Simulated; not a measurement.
Computed with an electronic-structure code, DFT PBE, scalar-relativistic, plane waves, PAW. All cells share a 420 eV cutoff and Γ-centred k meshes spaced about 0.3 Å⁻¹ or finer (0.25 for metals, 2π included). No spin polarisation in the final relaxations.

These are static total energies at zero pressure. All come from trial cells, and lower structures may exist.

Question: These unrelaxed guesses for Be3Te2O are each relaxed within their symmetry. Order them by the energy at which they end, lowest first.
A.

```cif
data_structure
_symmetry_space_group_name_H-M 'P-62m'
_symmetry_Int_Tables_number 189
_cell_length_a 4.6882
_cell_length_b 4.6882
_cell_length_c 5.2466
_cell_angle_alpha 90.000
_cell_angle_beta 90.000
_cell_angle_gamma 120.000
_cell_volume 99.87
loop_
_atom_site_label
_atom_site_type_symbol
_atom_site_symmetry_multiplicity
_atom_site_Wyckoff_symbol
_atom_site_fract_x
_atom_site_fract_y
_atom_site_fract_z
_atom_site_occupancy
Be1 Be 3 f 0.71876 0.00000 0.00000 1
Te1 Te 2 c 0.33333 0.66667 0.00000 1
O1 O 1 a 0.00000 0.00000 0.00000 1
```

B.

```cif
data_structure
_symmetry_space_group_name_H-M 'Imm2'
_symmetry_Int_Tables_number 44
_cell_length_a 3.5600
_cell_length_b 10.6700
_cell_length_c 5.0300
_cell_angle_alpha 90.000
_cell_angle_beta 90.000
_cell_angle_gamma 90.000
_cell_volume 191.07
loop_
_atom_site_label
_atom_site_type_symbol
_atom_site_symmetry_multiplicity
_atom_site_Wyckoff_symbol
_atom_site_fract_x
_atom_site_fract_y
_atom_site_fract_z
_atom_site_occupancy
Be1 Be 4 d 0.00000 0.14500 0.78000 1
Be2 Be 2 b 0.50000 0.00000 0.22000 1
Te1 Te 4 d 0.50000 0.16700 0.50000 1
O1 O 2 a 0.00000 0.00000 0.00000 1
```

Answer: A (ends in P-62m, 0 meV/atom), B (ends in Imm2, 67 meV/atom).

Weakly bound directions are ill-defined at this level, which has no dispersion term (P-62m), and this can change margins and order among such cells. These runs have no spin–orbit coupling, which can matter for Te. With atoms moved at random, Imm2 (by 155 meV/atom) fell into a lower structure. Without a clear test, and held by symmetry: P-62m. Some types were kept out of the candidates beforehand, so the set may lack a known form.

Cost: 4 of the runs behind this (PBE cell relaxation; inputs of 6 atoms) needed 93 s to 16 min of wall time each, on one thread of Intel Xeon at 2.5 GHz (Skylake/Cascade Lake). Launch command: `dft run input.yaml --threads 1 --pin off --max-ram 2560MiB --backend cpu --events-out ev --progress --plain --runs-dir out`. The hosts were shared, and the program was a development build.
